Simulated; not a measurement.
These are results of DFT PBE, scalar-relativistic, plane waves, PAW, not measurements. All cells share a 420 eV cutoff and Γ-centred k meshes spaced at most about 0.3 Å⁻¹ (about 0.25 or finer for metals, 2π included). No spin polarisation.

Temperature and zero-point effects are left out.

Question: Which of these relaxed structures of Cd4S3 is the lowest in energy?
A.

```xyz
7
Lattice="3.7955 2.1913 3.1882 -3.7955 2.1913 3.1882 0.0000 -4.3826 3.1882" Properties=species:S:1:pos:R:3 pbc="T T T"
Cd   -2.3383    1.3500    3.8801
Cd    0.0000   -2.7001    3.8801
Cd    2.3383    1.3500    3.8801
Cd    0.0000    0.0000    6.4637
S     1.8802   -1.0855    4.7798
S     0.0000    2.1710    4.7798
S    -1.8802   -1.0855    4.7798
```

B.

```xyz
7
Lattice="3.7956 0.0000 0.0000 -1.8978 3.2871 0.0000 0.0000 0.0000 12.2533" Properties=species:S:1:pos:R:3 pbc="T T T"
Cd    0.0000    2.1914    4.4383
Cd    1.8978    1.0957    7.8150
Cd    1.8978    1.0957   11.1843
Cd    0.0000    2.1914    1.0690
S     0.0000    0.0000    2.7012
S     0.0000    0.0000    9.5521
S     0.0000    0.0000    6.1266
```

C.

```xyz
7
Lattice="1.9289 1.1136 11.7270 -1.9289 1.1136 11.7270 0.0000 -2.2273 11.7270" Properties=species:S:1:pos:R:3 pbc="T T T"
Cd    0.0000    0.0000   25.0462
Cd    0.0000    0.0000   10.1349
Cd    0.0000    0.0000    4.7953
Cd    0.0000    0.0000   30.3859
S     0.0000    0.0000    0.0000
S     0.0000    0.0000   20.2584
S     0.0000    0.0000   14.9227
```

Answer: C. The next of these, A, lies 64 meV/atom higher. Forms: C R-3m; A R3m; B P-3m1. Counting S atoms around Cd (those within 1.25 times the shortest such distance or 1.15 times the sum of covalent radii, 1.27 where that leaves under three; a plus sign parts nearer from farther groups; a slash parts the counts of unlike sites): C has Cd 3/6; A has Cd 2+2/6; B has Cd 3/6. All come from invented guesses. The lowest form computed isn't among them: it has space group P3m1 (No. 156), 26.4 Å³/atom and lies 11 meV/atom below the best shown.

The k mesh leaves some 4 meV/atom of noise in the energy of each metallic cell. Cells relaxed within their symmetry can be saddle points. Some structure types and database cells were kept out of the candidates from the start, so a known form may be missing.
